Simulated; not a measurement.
**KH$_{2}$F, a cell with a point defect**

```
CELL_PARAMETERS angstrom
2.01892 3.50781 0.04598
-1.94795 3.46684 0.00731
0.05283 0.04203 5.47970
ATOMIC_POSITIONS crystal
K 0.98950 0.00752 0.00742
F 0.32498 0.33819 0.22859
H 0.33732 0.33197 0.42796
H 0.65674 0.67310 0.57601
```

Method: r2SCAN, no spin polarisation; PAW, plane waves to 500 eV, 5×5×4 (shifted by 0, 0.5, 0.5 steps) mesh, fermi-dirac occupations (width 0.0766 eV), atoms fixed.

(1) What is the formation energy?

(2) Metal or insulator? Give the gap.

(3) What does the stress say?

(4) Which orbitals make up the band edges?

Origin: a cell with a point defect, so it need not be a known compound. Caveats: an odd or shifted mesh can miss the band edges, so this level's true gap may be smaller; atoms or cell far from equilibrium.

Cost: 42 s on 2 threads of Arm Neoverse N1, on a shared host, peak memory 0.56 GiB (start from a saved density). The time holds forces, stress, Bader, DOS, ELF.

Results:

(1) -0.73 eV an atom against the elements' usual phases (free molecules for gases, crystals otherwise, with no correction for O₂ or N₂), so it is bound against them; other compounds may still compete. Relaxing would lower it.

(2) The gap on the k mesh is 2.86 eV; the mesh may miss the band edges, so the true gap of this level can be smaller.

(3) The pressure is -4.3 GPa (compression positive), so with the atoms held at these fractions the cell would first shrink; the forces are large, so a full relaxation may end otherwise. The principal stresses -12.6, -0.6, 0.1 GPa differ, so its shape would change too.

(4) Within 0.7 eV of the edges, the states project mainly on H s (86 %) below the gap and on H s (49 %) and K s (21 %) above it.
